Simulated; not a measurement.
A set of 12 reactions (group exchange), with CCSD(T)/CBS values in kJ/mol:

| reaction | ΔE |
| --- | --- |
| `OB(O[SiH3])O[SiH3]` + `CN[SiH2]Cl` → `CN[SiH]([SiH3])Cl` + `OB(O)O[SiH3]` | 79.0 |
| `C=C[Se][GeH3]` + `C=[N][GeH3]` → `[GeH3][Se][GeH3]` + `C=CN=C` | -76.7 |
| `C=CCN[SiH2]Cl` + `[CH3][Al]([F])[F]` → `C=C[CH2][Al]([F])[F]` + `CN[SiH2]Cl` | 18.0 |
| `CCCO` + `C=[N][AlH2]` → `C=[N][AlH][CH2]C` + CH₃OH | -12.5 |
| `COC(=N)[SiH2]F` + `OC[SiH2]Cl` → `F[SiH2]C[SiH2]Cl` + `COC(=N)O` | -103.4 |
| `[SiH3]C[CH2][GeH3]` + `C[SiH2][TeH]` → `[SiH3]C[SiH2][TeH]` + `C[CH2][GeH3]` | -12.4 |
| `F[SiH2][TeH]` + `C#CC` → `C#CC[TeH]` + `F[SiH3]` | 100.5 |
| `[SeH][SiH2]Br` + `[CH3][GeH2][F]` → `[CH3][GeH]([F])[SeH]` + `[SiH3]Br` | -3.6 |
| `[AlH2][SiH]([SiH3])Cl` + `CCCN` → `C[CH]([AlH2])CN` + `[SiH3][SiH2]Cl` | 32.0 |
| `[F][Ge]([F])([F])[SeH]` + `NCBO` → `NCB(O)[SeH]` + `[F][GeH]([F])[F]` | 9.2 |
| `C[CH](F)[AlH2]` + `FB(F)Cl` → `F[B](F)[AlH2]` + `CC(F)Cl` | 116.0 |
| `[SnH3][I]` + `CF` → `F[CH2][SnH3]` + HI | 154.3 |

Program: an electronic-structure code. Geometries: PBE0-D4/def2-TZVP. ΔE: electronic, gas phase. CCSD(T)/CBS adds triple-zeta CCSD(T) − MP2 to the extrapolated MP2 energy (def2 sets, frozen cores). This one scheme is used for every species. DFT in def2-TZVPP. B3LYP here is the variant with VWN-RPA as its local correlation; programs differ in this. def2 core potentials past Kr. For Br, Ge, I, Se, Sn, Te outer-core shells are correlated without core-valence functions, which leaves a few kJ/mol of doubt a bond. Scalar relativity is left out up to krypton. One conformer a species, not always the lowest.

Give the mean, mean absolute and largest difference (level minus CCSD(T)/CBS, kJ/mol) for: PBE-D4, PBE0-D4, B3LYP-D4, PBE, r2SCAN, B3LYP, HF/def2-TZVPP, SCS-MP2/def2-TZVPP, CCSD/def2-TZVPP, CCSD(T)/def2-TZVPP, HF/def2-QZVPP, MP2/def2-QZVPP, HF/CBS(def2), MP2/CBS(def2). (Best estimate.)

The program gave:
| level | mean | mean absolute | largest |
| --- | --- | --- | --- |
| PBE-D4 | -2.7 | 6.8 | -25.0 |
| PBE0-D4 | -2.0 | 5.7 | -16.9 |
| B3LYP-D4 | 0.3 | 2.6 | 5.3 |
| PBE | -2.2 | 7.5 | -24.8 |
| r2SCAN | -1.3 | 4.9 | -9.3 |
| B3LYP | 1.0 | 3.5 | 6.5 |
| HF/def2-TZVPP | 3.9 | 8.6 | 25.8 |
| SCS-MP2/def2-TZVPP | -0.2 | 4.4 | 10.6 |
| CCSD/def2-TZVPP | -0.7 | 3.0 | -10.1 |
| CCSD(T)/def2-TZVPP | -1.5 | 2.7 | -12.7 |
| HF/def2-QZVPP | 4.3 | 8.7 | 28.4 |
| MP2/def2-QZVPP | 0.0 | 3.8 | 7.6 |
| HF/CBS(def2) | 4.3 | 8.7 | 28.8 |
| MP2/CBS(def2) | 0.5 | 3.9 | 10.0 |

The largest T1 diagnostic in the set is 0.015, for `C=[N][AlH2]` (customary mark 0.02).

CCSD(T)/CBS is a level of theory with its own doubt, and the functionals carry their triple-zeta basis error, so these figures describe this set and don't rank the functionals.

Wall times of runs on species here (2 to 15 atoms): PBE-D4/def2-TZVPP single point (47 runs), 0.4 to 23 s each on 2 to 4 threads, plus one NVIDIA H100 GPU for 3 of the runs; B3LYP-D4/def2-TZVPP single point (47 runs), 0.4 to 16 s each on 2 to 4 threads, plus one NVIDIA H100 GPU for 3 of the runs; MP2/def2-QZVPP single point (39 runs), 4.3 to 64 s each on 2 to 4 threads, plus one NVIDIA H100 GPU for 3 of the runs; PBE0-D4/def2-TZVP vibrational analysis (40 runs), 3.6 s to 6.6 min each on 2 to 4 threads. They ran on various AMD EPYC, Arm Neoverse and Intel Xeon processors (where recorded). Some hosts and some GPUs were shared, so the times are rough. The program was a development build.
